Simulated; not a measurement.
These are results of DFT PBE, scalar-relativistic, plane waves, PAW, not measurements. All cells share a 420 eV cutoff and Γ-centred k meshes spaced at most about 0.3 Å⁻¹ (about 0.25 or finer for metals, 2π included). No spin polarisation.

Each guess is relaxed in cell and atoms at zero pressure, on a coarse mesh first where it starts far from rest and then on a converged one. The steps can't lower the symmetry of the start, but it can rise. Energies are static (0 K, no zero-point motion).

Two unrelaxed guesses for Ga2GeO2:

A.

```
CELL_PARAMETERS angstrom
3.50087 0.00000 0.00000
-1.75044 3.03184 0.00000
0.00000 0.00000 7.45380
ATOMIC_POSITIONS crystal
Ga 0.33333 0.66667 0.64424
Ga 0.33333 0.66667 0.35576
Ge 0.66667 0.33333 0.50000
O 0.00000 0.00000 0.00000
O 0.33333 0.66667 0.00000
```

B.

```
CELL_PARAMETERS angstrom
4.77347 0.00000 0.00000
-2.38674 4.13395 0.00000
0.00000 0.00000 4.42383
ATOMIC_POSITIONS crystal
Ga 0.33333 0.66667 0.50000
Ga 0.66667 0.33333 0.50000
Ge 0.00000 0.00000 0.00000
O 0.00000 0.00000 0.69856
O 0.00000 0.00000 0.30144
```

Question: Do they relax into the same structure? If not, which is lower?

Answer: No. B ends lower, by 0.36 eV/atom. A: P-6m2 at 15.8 Å³/atom → P-6m2 at 16.8 Å³/atom; B: P6/mmm at 17.5 Å³/atom → P6/mmm at 22.1 Å³/atom. The shortest distance is 1.81 Å (Ga–O) in the end of A and 1.75 Å (Ge–O) in the end of B. End of A. Conventional cell: a = 3.828 Å, c = 6.636 Å. Around Ga lie 1 O at 1.81 Å, 3 Ge at 2.68 Å and 3 O at 2.86 Å; around Ge lie 6 Ga at 2.68 Å; O on its first site has 3 O at 2.21 Å and 6 Ga at 2.86 Å (long contacts); 1 more site not described. End of B. Conventional cell: a = 4.356 Å, c = 6.737 Å. Ga has 3 Ga at 2.51 Å and 6 O at 2.99 Å; around Ge lie 2 O at 1.75 Å; O has 1 Ge at 1.75 Å and 6 Ga at 2.99 Å.

Ends held by symmetry can be saddle points. Neither end is the lowest form computed: that has space group P-3m1 (No. 164) and lies 0.83 eV/atom below the better end. No dispersion correction is applied, so the spacing and binding between layers, chains or molecules are poorly described (P6/mmm), and this can change margins and order among such cells. Some candidate types were left out of the draw beforehand, so a known form may be missing.
